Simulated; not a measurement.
## CrGe3O8: how the SCF end depends on the start

CrGe3O8 is taken as a cell of a measured crystal with one cation replaced (not relaxed), 12 atoms in the cell. One Ge of COD entry 9006849 is replaced by Cr, with no charge compensation.

```
Ge Cr O
1.0
     4.39660    0.00000    0.00000
     0.00000    4.39660    0.00000
     0.00000    0.00000    5.72520
Ge Cr O
3 1 8
Cartesian
  0.0000 0.0000 0.0000
  0.0000 0.0000 2.8626
  2.1983 2.1983 1.4313
  2.1983 2.1983 4.2939
  1.3467 1.3467 0.0000
  1.3467 1.3467 2.8626
  0.8516 3.5450 1.4313
  0.8516 3.5450 4.2939
  3.0499 3.0499 0.0000
  3.0499 3.0499 2.8626
  3.5450 0.8516 1.4313
  3.5450 0.8516 4.2939
```

Numbers behind element symbols give the atom's place in this list.

All numbers below come from an electronic-structure code, DFT, PBE+U, PAW, plane waves, scalar-relativistic.

```json
{"Hubbard term (Dudarev form)": "U − J = 3.7 eV on Cr d, on Löwdin-orthonormalised all-electron atomic orbitals", "Plane-wave cutoff": "420 eV", "k-point mesh": "3×3×2 (Γ-centred)", "Occupations": "Gaussian smearing, 0.05 eV"}
```

The total moment includes the space between the atomic spheres.

A static U favours moments and orbital order; the result depends on U and need not be the measured state. With one magnetic atom in the cell its copies can only be parallel; orders in a larger cell may lie lower.

The mesh is coarse, so energy differences (and at times their sign) aren't converged.

Machine: 4 threads of Arm Neoverse N1, with other jobs on the host.

“Plain SCF” means no search for lower states. Default search: extra SCF cycles where an unstable direction or a doubtful shell filling shows. The standard search can try other orders and fillings too, with no guarantee of the lowest state. With a search on, the program may also reshape the start on open shells.

State 1 (lowest found): spin-polarised, site moments Cr4 1.73, O5 -0.02, O6 -0.02, O7 0.00, O8 -0.04, O9 -0.02, O10 -0.02, O11 0.00, O12 -0.04 μB, total 2.00 μB per cell, a gap of 0.54 eV on the k-mesh. Reached from:
- whole orbital fillings typed, random choice 3 of orbitals (Cr4 5 up 0 down), symmetry off, plain SCF [spin density started apart from these, at Cr4 1.50 μB]: 25 iterations, 19 s
- spin on, no moments given (the program may seed its own), plain SCF: 45 iterations, 45 s
- usual moment times 0.5, plain SCF [Cr4 1.50 μB]: 24 iterations, 12 s
- usual moment scaled by 0.1, plain SCF [Cr4 0.30 μB]: 15 iterations, 7.4 s
- the moments in brackets, standard search for lower states [Cr4 0.30 μB]: 41 iterations, 50 s
- the moments in brackets, symmetry off, plain SCF [Cr4 0.30 μB]: 15 iterations, 13 s
- usual moment, default search for lower states [Cr4 3.00 μB]: 28 iterations, 43 s
- usual moment, plain SCF [Cr4 3.00 μB]: 16 iterations, 7.3 s
- the moments in brackets, symmetry off, default search [Cr4 1.50 μB]: 27 iterations, 47 s

State 2, 13.6 meV/atom higher: spin-polarised, site moments Cr4 1.75, O5 -0.04, O6 -0.04, O7 -0.01, O8 -0.01, O9 -0.04, O10 -0.04, O11 -0.01, O12 -0.01 μB, total 2.00 μB per cell, a gap of 0.20 eV on the k-mesh. Reached from:
- whole orbital fillings typed, random choice 2 of orbitals (Cr4 4 up 0 down), symmetry off, plain SCF [spin density started apart from these, at Cr4 0.30 μB]: 29 iterations, 22 s
- whole orbital fillings typed, random choice 1 of orbitals (Cr4 3 up 0 down), symmetry off, plain SCF [spin density started apart from these, at Cr4 3.00 μB]: 17 iterations, 14 s

State 3, 109 meV/atom higher: non-magnetic (no spin polarisation), a gap of 1.15 eV on the k-mesh. Reached from:
- no spin polarisation: 12 iterations, 3.9 s

The 12 converged runs end in 3 distinct states. Switching spin polarisation off costs 109 meV/atom. The same kind of order also converges up to 13.6 meV/atom too high, so convergence alone doesn't show that a state is the lowest. The search isn't exhaustive: larger magnetic cells and non-collinear orders weren't tried.
